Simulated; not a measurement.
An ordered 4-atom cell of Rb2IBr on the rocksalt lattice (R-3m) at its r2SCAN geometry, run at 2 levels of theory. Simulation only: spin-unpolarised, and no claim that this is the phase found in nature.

The r2SCAN input:
```yaml
crystal:
  lattice:
    - [2.526755167, 1.4588227758, 8.2854938355]
    - [-2.526755167, 1.4588227758, 8.2854938355]
    - [0.0, -2.9176455517, 8.2854938355]
  atoms:
    - { symbol: Br, position: [1.0, 0.0, 0.0] }
    - { symbol: I, position: [0.5, 0.5, 0.5] }
    - { symbol: Rb, position: [0.2557359447, 0.2557359447, 0.2557359447] }
    - { symbol: Rb, position: [0.7442640553, 0.7442640553, 0.7442640553] }
kpoints:
  mp_grid: { grid: [6, 6, 6] }
  band_path:
    path:
      - [0.0, 0.0, 0.0]
      - [0.5, 0.5, 0.5]
      - [0.8126663536, 0.1873336464, 0.5]
      - [0.5, -0.1873336464, 0.1873336464]
      - [0.5, 0.0, 0.0]
      - [0.3436668232, -0.3436668232, 0.0]
      - [0.6563331768, 0.0, 0.3436668232]
      - [0.5, 0.0, 0.5]
    npoints: 1
hamiltonian:
  xc: r2scan
scf:
  occupations: { method: fixed }
  n_extra_bands: 5
output:
  forces: true
  stress: true
  eigenvalues: true
```

Main results, then, where recorded, the levels near the gap in eV from the Fermi energy (columns number the bands from 0), one row a point of the path (Γ, T, H₂, H₀, L, S₀, S₂, F):
```
Crystal: 4 atoms, lattice volume = 183.246 Å³
Symmetry: 12 space group operations
Space group: R-3m (ITA 166)
```
```
Basis set: ecut = 500 eV, 4609 PW (Γ), FFT grids on a1−a3, a2−a3, a3
k-points: 32 of 216
SCF converged after 6 iterations
Free energy (F): -16884.287262 eV
Fermi energy:    1.463041 eV
--- Forces (eV/Å), atoms counted from 1 ---
  atom   1  Br      0.00000      0.00000      0.00000
  atom   2  I       0.00000      0.00000      0.00000
  atom   3  Rb      0.00000      0.00000      0.00189
  atom   4  Rb      0.00000      0.00000    -0.00189
--- Stress (GPa, compression-positive) ---
        0.023748       0.000000       0.000000
        0.000000       0.023748       0.000000
        0.000000       0.000000       0.018306
  P = ⅓ Tr σ = 0.0219 GPa (0.219 kbar)
```
```tsv
band_17	band_18	band_19	band_20	band_21	band_22	band_23
-0.845	-0.245	0.000	0.000	4.366	6.334	7.053
-0.820	-0.633	-0.037	-0.037	5.422	5.691	6.553
-0.886	-0.537	-0.482	-0.379	6.355	6.541	7.211
-0.886	-0.537	-0.482	-0.379	6.355	6.541	7.211
-0.868	-0.777	-0.413	-0.188	6.114	6.223	6.875
-0.882	-0.522	-0.505	-0.382	6.362	6.712	7.050
-0.882	-0.522	-0.505	-0.382	6.362	6.712	7.050
-0.873	-0.592	-0.346	-0.182	5.379	6.346	6.887
```

The r2SCAN gap is direct at Γ: 4.37 eV.

PBE0. Against the first input these blocks differ (the band path and keys that only write files left aside):
```yaml
kpoints:
  mp_grid: { grid: [4, 4, 4] }
hamiltonian:
  xc: pbe0
```

```
Basis set: ecut = 420 eV, 3597 PW (Γ), FFT grids on a1−a3, a2−a3, a3
k-points: 13 of 64
hybrid outer 1: dexx = +6.919e-3 eV, tail = 1.45e-5 eV
hybrid outer 2: dexx = +2.908e-7 eV, tail = 8.28e-9 eV, Δε = 2.48e-3 eV, ΔF = 5.91e-4 eV/Å
hybrid SCF converged: 2 outer / 10 inner (+2 warm-up)
Free energy (F): -16847.876902 eV
Fermi energy:    0.710505 eV
--- Forces (eV/Å), atoms counted from 1 ---
  atom   1  Br      0.00000      0.00000      0.00000
  atom   2  I       0.00000      0.00000      0.00000
  atom   3  Rb      0.00000      0.00000    -0.01158
  atom   4  Rb      0.00000      0.00000      0.01158
--- Stress (GPa, compression-positive) ---
        0.233328       0.000000       0.000000
        0.000000       0.233328       0.000000
        0.000000       0.000000       0.235212
  P = ⅓ Tr σ = 0.2340 GPa (2.340 kbar)
```
```tsv
band_17	band_18	band_19	band_20	band_21	band_22	band_23
-0.960	-0.271	0.000	0.000	5.501	7.568	8.340
-0.934	-0.670	-0.039	-0.039	6.632	6.826	7.852
-1.010	-0.587	-0.522	-0.402	7.665	7.819	8.519
-1.010	-0.587	-0.522	-0.402	7.665	7.819	8.519
-0.987	-0.841	-0.437	-0.204	7.383	7.535	8.102
-1.005	-0.569	-0.547	-0.405	7.668	7.988	8.372
-1.005	-0.569	-0.547	-0.405	7.668	7.988	8.372
-0.993	-0.653	-0.371	-0.198	6.667	7.601	7.972
```

With PBE0 the gap is 5.50 eV and direct, at Γ. The mean stress, +0.2 GPa, is small, and the program warns that its thresholds are loose for a hybrid's stress.

Small level splittings and stresses of the hybrids carry the error of their coarser meshes.

Totals of different functionals can't be compared.

Spin-orbit coupling is left out, which matters wherever the heavy atoms make up the band edges.

Wall time of the runs with 4 atoms in the input: PBE band structure, 14 s; r2SCAN single point, 19 s; PBE relaxation, 46 s; r2SCAN relaxation, 78 s; PBE0 single point, 16 min. They ran on 2 threads of Intel Xeon at 2.7 GHz. Launch command: `dft run input.yaml --threads 2 --pin off --max-ram 2211MiB --backend cpu --events-out ev --progress --plain --runs-dir out`. Each time covers all that its run computed. The hosts were shared with other jobs. The program was a development build.
